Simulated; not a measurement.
Level of theory: DFT PBE, scalar-relativistic, plane waves, PAW, and for the lanthanide a 4f-in-core norm-conserving potential. All cells share a 690 eV cutoff and Γ-centred k meshes spaced at most about 0.3 Å⁻¹ (about 0.25 or finer for metals, 2π included). No spin polarisation.

Each guess is relaxed in cell and atoms at zero pressure, on a coarse mesh first where it starts far from rest and then on a converged one. The steps can't lower the symmetry of the start, but it can rise. Energies are static (0 K, no zero-point motion).

Two unrelaxed guesses for SmHg₃O:

A.

```
CELL_PARAMETERS angstrom
4.15567 0.00000 0.00000
0.00000 4.15567 0.00000
0.00000 0.00000 7.64902
ATOMIC_POSITIONS crystal
Sm 0.50000 0.50000 0.50000
Hg 0.00000 0.00000 0.50000
Hg 0.00000 0.00000 0.16995
Hg 0.00000 0.00000 0.83005
O 0.00000 0.00000 0.00000
```

B.

```
CELL_PARAMETERS angstrom
4.12964 0.00000 0.00000
-2.06482 3.57637 0.00000
0.00000 0.00000 8.27736
ATOMIC_POSITIONS crystal
Sm 0.00000 0.00000 0.15773
Hg 0.00000 0.00000 0.49259
Hg 0.33333 0.66667 0.30106
Hg 0.66667 0.33333 0.30106
O 0.00000 0.00000 0.81790
```

Problem. Where do they end, and which end is lower?

Solution. B ends lower, by 0.77 eV/atom. A: P4/mmm at 26.4 Å³/atom → P4/mmm at 35.5 Å³/atom; B: P6mm at 24.4 Å³/atom → P6mm at 34.1 Å³/atom. Counting Hg or Sm atoms around O (for each partner element, those within 1.25 times its shortest distance or 1.15 times the sum of covalent radii, where it is the nearest in units of that sum or under 1.3; a plus sign parts groups by distance over the sum of covalent radii), the end of A has O 2 and the end of B has O 1+1. End of A. Conventional cell: a = 4.346 Å, c = 9.388 Å. Around Sm lie 4 Hg at 3.07 Å, 8 Hg at 4.08 Å and 4 Sm at 4.35 Å; Hg on a site of symmetry 4/mmm is surrounded by 2 Hg at 2.68 Å and 4 Sm at 3.07 Å; around O lie 2 Hg at 2.01 Å; 1 more site not described. End of B. Conventional cell: a = 5.159 Å, c = 7.399 Å. Sm is surrounded by 1 O at 1.98 Å and 7 Hg at 3.23–3.28 Å; Hg on a site of symmetry 6mm has 1 O at 2.19 Å, 1 Sm at 3.23 Å and 6 Hg at 3.50 Å; around O lie 1 Sm at 1.98 Å and 1 Hg at 2.19 Å; 1 more site not described.

Ends held by symmetry can be saddle points. These runs have no spin–orbit coupling, which can matter for Hg.

The lanthanide is trivalent by construction, without f bands, f moments or other valences.
